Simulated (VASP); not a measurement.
# GaAs in VASP: relaxation of the atoms with PBEsol

Aim: the relaxation of the atoms of GaAs with PBEsol.

Everything below comes from runs of VASP 6.6.1. Logs are shortened: lines on timing, memory, paths and dates and some standing lists are left out, and cuts for length are marked.

## (1) Starting point

The cell holds a slab with vacuum, 12 atoms: a = 4.004 Å, b = 5.663 Å, c = 30.548 Å, α = 90.00°, β = 90.00°, γ = 90.00°.

The cell was built by a generator and needn't be a form met in nature.

## (2) Relaxation of the atoms, PBEsol

File INCAR:

```
ALGO = Normal
DIPOL = 0.5 0.5 0.500
EDIFF = 1E-7
EDIFFG = -0.02
ENCUT = 520
GGA = PS
IBRION = 2
IDIPOL = 3
ISIF = 2
ISMEAR = 0
KPAR = 4
LASPH = True
LCHARG = False
LDIPOL = True
LREAL = False
LWAVE = False
NELM = 120
NSW = 90
PREC = Accurate
SIGMA = 0.05
```

File KPOINTS:

```
k-points
0
Gamma
  8 6 1
```

File POSCAR:

```
GaAs
1.0
    4.0044022200      0.0000000000      0.0000000000
    0.0000000000      5.6630800000      0.0000000000
    0.0000000000      0.0000000000     30.5484412800
Ga As
6 6
Direct
    0.0000000000      0.0000000000      0.3361460200
    0.5000000000      0.5000000000      0.4016863100
    0.0000000000      1.0000000000      0.4672298600
    0.5000000000      0.5000000000      0.5327701400
    0.0000000000      1.0000000000      0.5983136900
    0.5000000000      0.5000000000      0.6638539800
    0.5000000000      0.2500000000      0.3361460200
    0.0000000000      0.7500000000      0.4016863100
    0.5000000000      0.2500000000      0.4672298600
    0.0000000000      0.7500000000      0.5327701400
    0.5000000000      0.2500000000      0.5983136900
    0.0000000000      0.7500000000      0.6638539800
```

Potentials or basis: VASP PAW PBE potentials, release 64 (Ga_d, As).

The run is started by

```sh
$ cat potpaw_PBE.64/Ga_d/POTCAR potpaw_PBE.64/As/POTCAR > POTCAR
$ mpirun -np 4 vasp_std > vasp.out
```

OUTCAR:

```text
EDIFF = 1E-7
   EDIFFG = -0.02
   ENCUT = 520
   GGA = PS
   IBRION = 2
   ISIF = 2
   ISMEAR = 0
   LASPH = True
   LREAL = False
   NELM = 120
   NSW = 90
   PREC = Accurate

 ion  position               nearest neighbor table
   1  0.000  0.000  0.336-   8 2.45   7 2.45   7 2.45
   2  0.500  0.500  0.402-   7 2.45   8 2.45   8 2.45   9 2.45
   3  0.000  0.000  0.467-  10 2.45   9 2.45   9 2.45   8 2.45
   4  0.500  0.500  0.533-   9 2.45  10 2.45  10 2.45  11 2.45
   5  0.000  0.000  0.598-  12 2.45  11 2.45  11 2.45  10 2.45
   6  0.500  0.500  0.664-  11 2.45  12 2.45  12 2.45
   7  0.500  0.250  0.336-   2 2.45   1 2.45   1 2.45
   8  0.000  0.750  0.402-   1 2.45   2 2.45   2 2.45   3 2.45
   9  0.500  0.250  0.467-   4 2.45   3 2.45   3 2.45   2 2.45
  10  0.000  0.750  0.533-   3 2.45   4 2.45   4 2.45   5 2.45
  11  0.500  0.250  0.598-   6 2.45   5 2.45   5 2.45   4 2.45
  12  0.000  0.750  0.664-   5 2.45   6 2.45   6 2.45

  LATTYP: Found a simple orthorhombic cell.
 ALAT       =     4.0044022200
 B/A-ratio  =     1.4142135802
 C/A-ratio  =     7.6287145001

  Lattice vectors:

 A1 = (   4.0044022200,   0.0000000000,   0.0000000000)
 A2 = (   0.0000000000,   5.6630800000,   0.0000000000)
 A3 = (   0.0000000000,   0.0000000000,  30.5484412800)

Analysis of symmetry for initial positions (statically):
=====================================================================
 Subroutine PRICEL returns:
 Original cell was already a primitive cell.

 Routine SETGRP: Setting up the symmetry group for a
 simple orthorhombic supercell.

 Subroutine GETGRP returns: Found  4 space group operations
 (whereof  2 operations were pure point group operations)
 out of a pool of  8 trial point group operations.

The static configuration has the point symmetry C_1h.
 The point group associated with its full space group is C_2v.

Analysis of symmetry for dynamics (positions and initial velocities):
=====================================================================
 Subroutine PRICEL returns:
 Original cell was already a primitive cell.

 Routine SETGRP: Setting up the symmetry group for a
 simple orthorhombic supercell.

 Subroutine GETGRP returns: Found  4 space group operations
 (whereof  2 operations were pure point group operations)
 out of a pool of  8 trial point group operations.
[... 160 lines left out ...]

 Free energy of the ion-electron system (eV)
  ---------------------------------------------------
  ext. energy  EPLUGINS =         0.00000000
  ---------------------------------------------------
  free energy    TOTEN  =       -51.19375156 eV

  energy without entropy =      -51.19375156  energy(sigma->0) =      -51.19375156

------------------------ aborting loop because EDIFF is reached ----------------------------------------

  FORCE on cell =-STRESS in cart. coord.  units (eV):
  Direction    XX          YY          ZZ          XY          YZ          ZX
  --------------------------------------------------------------------------------------
  -------------------------------------------------------------------------------------
  Total       -2.0373071     -1.9066041      1.0156209      0.0000000      0.0000000      0.0000000
  in kB       -4.7118085     -4.4095234      2.3488905      0.0000000      0.0000000      0.0000000
  external PRESSURE =      -2.2574804 kB  Pullay stress =       0.0000000 kB
[... 119 lines left out ...]
  FREE ENERGIE OF THE ION-ELECTRON SYSTEM (eV)
  ---------------------------------------------------
  free  energy   TOTEN  =       -52.0184038433 eV

  energy  without entropy=      -52.0184038433  energy(sigma->0) =      -52.01840384

[... ionic steps 4 to 15 ...]

--------------------------------------- Ionic step       16  -------------------------------------------

 number of electron     108.0000012 magnetization

 dipolmoment           0.000000      0.000000     -0.000000 electrons x Angstroem

------------------------ aborting loop because EDIFF is reached ----------------------------------------

  FORCE on cell =-STRESS in cart. coord.  units (eV):
  Direction    XX          YY          ZZ          XY          YZ          ZX
  --------------------------------------------------------------------------------------
  -------------------------------------------------------------------------------------
  Total       -2.5294712     -1.2414931     -0.3404625      0.0000000      0.0000000      0.0000000
  in kB       -5.8500675     -2.8712795     -0.7874092      0.0000000      0.0000000      0.0000000
  external PRESSURE =      -3.1695854 kB  Pullay stress =       0.0000000 kB
[... 79 lines left out ...]
--------------------------------------- Ionic step       18  -------------------------------------------

 number of electron     108.0000011 magnetization

 dipolmoment           0.000000      0.000000      0.000000 electrons x Angstroem

 Free energy of the ion-electron system (eV)
  ---------------------------------------------------
  ext. energy  EPLUGINS =         0.00000000
  ---------------------------------------------------
  free energy    TOTEN  =       -52.58677822 eV

  energy without entropy =      -52.58677822  energy(sigma->0) =      -52.58677822

 E-fermi :  -1.2666     XC(G=0):  -4.2876

 val. band max:       -1.5091622510   @ k =   0.0000   0.0000   0.0000
 cond. band min:      -0.6732425400   @ k =   0.5000   0.0000   0.0000
 fundamental gap:      0.8359197110
 Fermi energy:        -1.2666207702

 k-point     1 :       0.0000    0.0000    0.0000
  band No.  band energies     occupation
      1     -16.4486      2.00000
      2     -16.4484      2.00000
      3     -16.3652      2.00000
      4     -16.3634      2.00000
      5     -16.3278      2.00000
      6     -16.3224      2.00000
[... 1329 lines left out ...]
     63       2.7094      0.00000
     64       2.7094      0.00000

------------------------ aborting loop because EDIFF is reached ----------------------------------------

 vacuum level on the upper side and lower side of the slab       (xc-potential included)        -0.100        -0.100

  FORCE on cell =-STRESS in cart. coord.  units (eV):
  Direction    XX          YY          ZZ          XY          YZ          ZX
  --------------------------------------------------------------------------------------
  -------------------------------------------------------------------------------------
  Total       -2.4825393     -1.1811240     -0.2538831      0.0000000      0.0000000      0.0000000
  in kB       -5.7415252     -2.7316600     -0.5871713      0.0000000      0.0000000      0.0000000
  external PRESSURE =      -3.0201189 kB  Pullay stress =       0.0000000 kB
[... 27 lines left out ...]
  FREE ENERGIE OF THE ION-ELECTRON SYSTEM (eV)
  ---------------------------------------------------
  free  energy   TOTEN  =       -52.5867782227 eV

  energy  without entropy=      -52.5867782227  energy(sigma->0) =      -52.58677822

 reached required accuracy - stopping structural energy minimisation

 vacuum level on the upper side and lower side of the slab         3.303         3.303
```

CONTCAR:

```text
GaAs
   1.00000000000000
     4.0044022200000002    0.0000000000000000    0.0000000000000000
     0.0000000000000000    5.6630799999999999    0.0000000000000000
     0.0000000000000000    0.0000000000000000   30.5484412799999987
  Ga              As
     6     6
Direct
     0.0000000000000000    0.0566421695502541    0.3511545459468851
     0.5000000000000000    0.4790591385717969    0.3982252382931503
     0.0000000000000000    0.9835146762878484    0.4686329158445969
     0.5000000000000000    0.4835146762878485    0.5313670841554026
     0.0000000000000000    0.9790591385717970    0.6017747617068496
     0.5000000000000000    0.5566421695502539    0.6488454540531150
     0.5000000000000000    0.2647921283544194    0.3277164024642403
     0.0000000000000000    0.7304436325186434    0.4026001617649300
     0.5000000000000000    0.2355482547170374    0.4656647270779079
     0.0000000000000000    0.7355482547170373    0.5343352729220923
     0.5000000000000000    0.2304436325186435    0.5973998382350703
     0.0000000000000000    0.7647921283544193    0.6722835975357596

  0.00000000E+00  0.00000000E+00  0.00000000E+00
  0.00000000E+00  0.00000000E+00  0.00000000E+00
  0.00000000E+00  0.00000000E+00  0.00000000E+00
  0.00000000E+00  0.00000000E+00  0.00000000E+00
  0.00000000E+00  0.00000000E+00  0.00000000E+00
  0.00000000E+00  0.00000000E+00  0.00000000E+00
  0.00000000E+00  0.00000000E+00  0.00000000E+00
  0.00000000E+00  0.00000000E+00  0.00000000E+00
  0.00000000E+00  0.00000000E+00  0.00000000E+00
  0.00000000E+00  0.00000000E+00  0.00000000E+00
  0.00000000E+00  0.00000000E+00  0.00000000E+00
  0.00000000E+00  0.00000000E+00  0.00000000E+00
```

Run time: 1.7 h. Hardware: 4 MPI ranks of Intel Xeon Platinum 8259CL at 2.50GHz (Skylake/Cascade Lake), shared host; peak memory 1.2 GiB.

Results:

```yaml
Free_energy: -52.5868 eV
Energy_gained_by_relaxing: 116.1 meV/atom
Ionic_steps: 18
Largest_force_after_relaxing: 0.016 eV/Å
Band_gap_on_the_k_mesh: 0.84 eV, indirect (least direct gap 1.00 eV)
```

Forces in eV/Å, atoms in the order of the input:
```
Ga   0.000  0.000  0.011
Ga   0.000  0.001  0.000
Ga   0.000  0.004  0.005
Ga   0.000  0.004 -0.005
Ga   0.000  0.001  0.000
Ga   0.000  0.000 -0.011
As   0.000 -0.009  0.013
As   0.000  0.003 -0.006
As   0.000  0.001  0.013
As   0.000  0.001 -0.013
As   0.000  0.003  0.006
As   0.000 -0.009 -0.013
```

Step by step:
| step | energy change (eV) | largest force (eV/Å) | pressure (GPa) |
| --- | --- | --- | --- |
| 1 | 0.0000 | 1.5904 | -0.23 |
| 2 | -0.4066 | 1.2995 | -0.20 |
| 3 | -0.8247 | 0.9521 | -0.15 |
| 4 | -1.1433 | 0.6311 | -0.31 |
| 5 | -1.3013 | 0.5067 | -0.51 |
| 6 | -1.3443 | 0.3017 | -0.46 |
| 7 | -1.3444 | 0.3172 | -0.45 |
| 8 | -1.3658 | 0.2019 | -0.42 |
| 9 | -1.3744 | 0.1813 | -0.38 |
| 10 | -1.3869 | 0.0946 | -0.34 |
| 11 | -1.3883 | 0.0893 | -0.33 |
| 12 | -1.3907 | 0.0979 | -0.33 |
| 13 | -1.3911 | 0.0611 | -0.33 |
| 14 | -1.3924 | 0.0256 | -0.32 |
| 15 | -1.3925 | 0.0223 | -0.32 |
| 16 | -1.3928 | 0.0206 | -0.32 |
| 17 | -1.3928 | 0.0220 | -0.32 |
| 18 | -1.3930 | 0.0159 | -0.30 |

Final structure:
```
Ga As
1.0
     4.00440    0.00000    0.00000
     0.00000    5.66308    0.00000
     0.00000    0.00000   30.54844
Ga As
6 6
Direct
  0.00000 0.05664 0.35115
  0.50000 0.47906 0.39823
  0.00000 0.98351 0.46863
  0.50000 0.48351 0.53137
  0.00000 0.97906 0.60177
  0.50000 0.55664 0.64885
  0.50000 0.26479 0.32772
  0.00000 0.73044 0.40260
  0.50000 0.23555 0.46566
  0.00000 0.73555 0.53434
  0.50000 0.23044 0.59740
  0.00000 0.76479 0.67228
```

Levels at points of the mesh, in eV from the valence-band top:
```csv
k point,band 52,band 53,band 54,band 55,band 56,band 57
"(0.00, 0.00, 0.00)",-0.44,-0.25,0.00,1.00,1.46,1.61
"(0.50, 0.00, 0.00)",-1.76,-1.10,-1.10,0.84,0.84,1.77
"(0.00, 0.50, 0.00)",-1.02,-0.90,-0.90,1.05,1.05,1.75
"(0.50, 0.50, 0.00)",-1.35,-0.93,-0.93,1.19,1.19,2.64
```

Caveat: the PAW data sets were made with another functional, which shifts forces and pressure a little. Expect the measured gap to be larger: semilocal functionals such as PBEsol lack the derivative discontinuity.
